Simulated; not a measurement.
Formation energy of TiSb in the NiAs-type structure

The computed numbers are results of PBEsol, scalar-relativistic (no spin polarisation) in a plane-wave PAW code at 420 eV, 10×10×6 k-mesh, Gaussian smearing of 0.05 eV. The datasets are the program's generated set soft_2.

The start was a prototype's sites filled with these elements; the Crystallography Open Database holds the compound in this structure.

It takes space group P6_3/mmc (No. 194, hexagonal). Conventional cell: a = 3.979 Å, b = 3.979 Å, c = 6.210 Å, α = 90.00°, β = 90.00°, γ = 120.00°. Around Ti (site symmetry -3m) lie 6 Sb at 2.77 Å and 2 Ti at 3.10 Å. Around Sb (site symmetry -6m2) lie 6 Ti at 2.77 Å. (Neighbours are counted to 15 % beyond the shortest distance.)

The elements were computed in their standard states with the same datasets, cutoff and functional. Absolute energies hang on the potentials; compare differences alone.

Energy of the relaxed cell (4 atoms, smearing extrapolated to zero): -17766.013 eV. Elements, in eV/atom: Ti -2473.896, Sb -6408.086.

Task: What is the formation energy?

Result: [-17766.013 − (2 × -2473.896 + 2 × -6408.086)] / 4 = -0.51 eV/atom, or -49 kJ per mole of atoms.

The value is for 0 K, without zero-point energy. A negative value shows stability against the elements alone, not against other compounds or structures.

For elements this heavy, spin–orbit coupling would shift levels and gaps; it isn't included here. The relaxed cell is 7 % smaller in volume than the cell of this structure in the Crystallography Open Database (22.91 Å³/atom, 2003).

Time and hardware: the PBEsol single point behind this (4 atoms in its input) took 21 s of wall time on 4 threads (processor not recorded). Launch command: `dft run input.yaml --threads 4 --pin off --max-ram 4096MiB --backend cpu --events-out ev --progress --plain --runs-dir out`. The program was a development build.
